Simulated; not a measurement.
# One structure, 3 elements: CoP3, CoAs3, CoBi3

Plane-wave DFT with scalar-relativistic PAW potentials, cutoff 420 eV, Γ-centred meshes chosen by cell and gap, Gaussian smearing with energies taken to zero width. Every cell was relaxed (cell and atoms) in a run of its own, within the symmetry of its start. Functional: PBE.

All members share space group Pm-3m and the same sites; only the element on one set of sites changes (P, As, Bi). Members needn't be the stable form of their composition. Energies over the elements, where given, are against the elements' standard states in the same functional (H₂, N₂, O₂ and halogens uncorrected, Hg as a solid). The first member:

Space group Pm-3m (No. 221). a = 3.735 Å, b = 3.735 Å, c = 3.735 Å, α = 90.00°, β = 90.00°, γ = 90.00°
```json
{"atom": "Co", "site": "1a", "symmetry": "m-3m", "x": "0.0000", "y": "0.0000", "z": "0.0000"}
{"atom": "P", "site": "3c", "symmetry": "4/mm.m", "x": "0.0000", "y": "0.5000", "z": "0.5000"}
```

Question: How do size, gap and binding change down the group?

Answer:
| compound | V (Å³/atom) | a (Å) | energy over elements (eV/atom) | largest moment (μB) |
| --- | --- | --- | --- | --- |
| CoP3 | 13.03 | 3.735 | 0.578 | no spin |
| CoAs3 | 16.57 | 4.047 | 0.537 | 0.00 |
| CoBi3 | 26.78 | 4.749 | 0.607 | 1.69 |

Over the series the volume grows at each step down the group; all are metallic on the mesh; none is bound against its elements in this structure, and As comes closest.

Spin-orbit coupling is left out, which matters for the bands of heavy elements. Spin polarisation was left out for CoP3 (a zero moment there is imposed), and a magnetic state may lie lower. For Tl, Pb and Bi spin-orbit coupling shifts energies too. Magnetic cells started from one order each; another order can shift an energy by tens of meV per atom.

Timing: 7 timed runs behind this (inputs of 2 to 4 atoms) needed 5.6 s to 3.2 min of wall time each (median 23 s), on one thread of Arm Neoverse V1 or Intel Xeon Platinum 8259CL (Skylake/Cascade Lake), where recorded. Launch command of the longest: `dft run input.yaml --threads 1 --pin off --max-ram 2560MiB --backend cpu --events-out ev --progress --plain --runs-dir out`. Some hosts were shared with other jobs. The program was a development build.
